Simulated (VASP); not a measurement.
The system is SnF3.

```
Sn F
1.0
     3.19509    0.00000    0.00000
    -1.59755    2.76703    0.00000
     0.00000    0.00000    6.95099
Sn F
1 3
Direct
  0.00000 0.00000 0.50000
  0.00000 0.00000 0.23938
  0.00000 0.00000 0.76062
  0.00000 0.00000 0.00000
```

The cell was built by a generator and needn't be a form met in nature.

```yaml
Program: VASP 6.6.1
Task: relaxation of cell and atoms
Functional: PBE
Potentials_or_basis: VASP PAW PBE potentials, release 64 (Sn_d, F)
Cutoff: 520 eV
k_mesh: 7 × 7 × 3
Occupations: gaussian, width 0.15 eV
Spin: no spin polarisation
```

At the start: pressure 30.5 GPa; volume 15.36 Å³/atom.

How do energy, volume and symmetry change on relaxing?

Over 13 steps the energy falls by 415.7 meV/atom and the volume is 18.15 Å³/atom (+18.1 %); space group P6/mmm (No. 191, to 0.05 Å).

Step by step:
```csv
step,energy change (eV),largest force (eV/Å),pressure (GPa),volume (Å³)
1,0.0000,2.5586,30.52,61.45
2,2.6228,1.2504,-20.53,88.11
3,-1.4846,0.9102,-3.37,70.85
4,-1.5784,0.7586,-0.15,69.33
5,-1.5936,0.6438,1.67,68.47
6,-1.6350,0.3990,0.62,70.08
7,-1.6555,0.2174,-0.16,71.60
8,-1.6512,0.1507,-1.11,74.70
9,-1.6610,0.0647,-0.78,72.84
10,-1.6608,0.0954,-0.29,72.63
11,-1.6609,0.0777,-0.57,72.75
12,-1.6543,0.2179,1.39,72.26
13,-1.6627,0.0043,0.21,72.60
```

Final structure:
```cif
data_structure
_symmetry_space_group_name_H-M 'P 1'
_symmetry_Int_Tables_number 1
_cell_length_a 3.2852
_cell_length_b 3.2852
_cell_length_c 7.7674
_cell_angle_alpha 90.000
_cell_angle_beta 90.000
_cell_angle_gamma 120.000
_cell_volume 72.60
loop_
_atom_site_label
_atom_site_type_symbol
_atom_site_fract_x
_atom_site_fract_y
_atom_site_fract_z
_atom_site_occupancy
Sn1 Sn 0.00000 0.00000 0.50000 1
F1 F 0.00000 0.00000 0.24040 1
F2 F 0.00000 0.00000 0.75960 1
F3 F 0.00000 0.00000 0.00000 1
```

Caveat: the volume moved by over 15 % at a fixed basis, so the end points are rough; an odd number of electrons without spin polarisation forces a metal; a magnetic or distorted state may lie lower.

The PBE cell relaxation behind this (4 atoms in its input) took 80 s of wall time on one MPI rank of Intel Xeon Platinum 8375C (Ice Lake). The command was `mpirun -np 1 vasp_std > vasp.out`. The host was shared with other jobs.
